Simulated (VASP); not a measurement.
# SiC: single point with r2SCAN

Crystal: SiC.

```
CELL_PARAMETERS angstrom
0.00000 1.92889 1.92889
1.92889 0.00000 1.92889
1.92889 1.92889 0.00000
ATOMIC_POSITIONS crystal
C 0.00000 0.00000 0.00000
Si 0.50000 0.50000 0.50000
```

The cell was built by a generator and needn't be a form met in nature.

```yaml
Program: VASP 6.6.1
Task: single point
Functional: r2SCAN
Potentials_or_basis: VASP PAW PBE potentials, release 64 (C, Si)
Cutoff: 520 eV
k_mesh: 20 × 20 × 20
Occupations: gaussian, width 0.05 eV
Spin: no spin polarisation
```

```yaml
Pressure: 46.4 GPa
Band_gap_on_the_k_mesh: 0.38 eV, indirect (least direct gap 5.58 eV)
```

Levels at points of the mesh, in eV from the valence-band top:
```csv
k point,band 1,band 2,band 3,band 4,band 5,band 6,band 7,band 8
"(0.00, 0.00, 0.00)",-21.28,-0.01,-0.01,-0.01,9.43,9.43,9.43,11.04
"(0.50, 0.00, 0.00)",-15.36,-13.26,-1.60,-1.60,6.40,6.40,7.42,12.40
"(0.50, 0.50, 0.00)",-13.12,-11.67,-5.20,-5.20,0.38,2.24,18.35,18.35
```

Run time: 68 s on 1 thread of Intel(R) Xeon(R) 6975P-C (Granite Rapids) (shared host), peak memory 0.15 GiB.

Caveat: the pressure on the cell as given is tens of GPa; the PAW data sets were made with another functional, which shifts forces and pressure a little. r2SCAN opens gaps a little over a GGA but as a rule still falls short of measured ones.
